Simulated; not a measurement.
Method: DFT PBE, scalar-relativistic, plane waves, PAW. All cells share a 420 eV cutoff and Γ-centred k meshes spaced at most about 0.3 Å⁻¹ (about 0.25 or finer for metals, 2π included). No spin polarisation.

These are static total energies at zero pressure.

**Question.** Which of these relaxed structures of MoW is the lowest in energy?
A. Space group P2_13 (No. 198), cubic, a = 5.088 Å. Mo is surrounded by 7 W at 2.72–2.74 Å and 6 Mo at 3.15 Å; W is surrounded by 7 Mo at 2.72–2.74 Å and 6 W at 3.15 Å.
B. Space group Cmmm (No. 65), orthorhombic, a = 3.173 Å, b = 4.488 Å, c = 4.486 Å. Around Mo lie 4 W at 2.75 Å, 4 Mo at 2.75 Å, 4 W at 3.17 Å and 2 Mo at 3.17 Å; W is surrounded by 4 Mo at 2.75 Å, 4 W at 2.75 Å, 4 Mo at 3.17 Å and 2 W at 3.17 Å.

**Answer.** B. The other, A, lies 0.37 eV/atom higher. Forms: B Cmmm; A FeSi (B20) type, P2_13. Counting all near atoms (those within 1.25 times the shortest distance at each site; a plus sign parts nearer from farther groups): B has Mo 8+6, W 8+6; A has Mo 7+6, W 7+6. Origin: A, invented; B, reached from a Materials Project cell. Shaken at random and relaxed again, B came back. The lowest form computed isn't among them: it has the caesium chloride type, space group Pm-3m (No. 221), 16.0 Å³/atom and lies 6 meV/atom below the best shown.

These runs have no spin–orbit coupling, which can matter for W. Cells without such a test can be saddle points. Some candidate types were left out of the draw beforehand, so a known form may be missing.
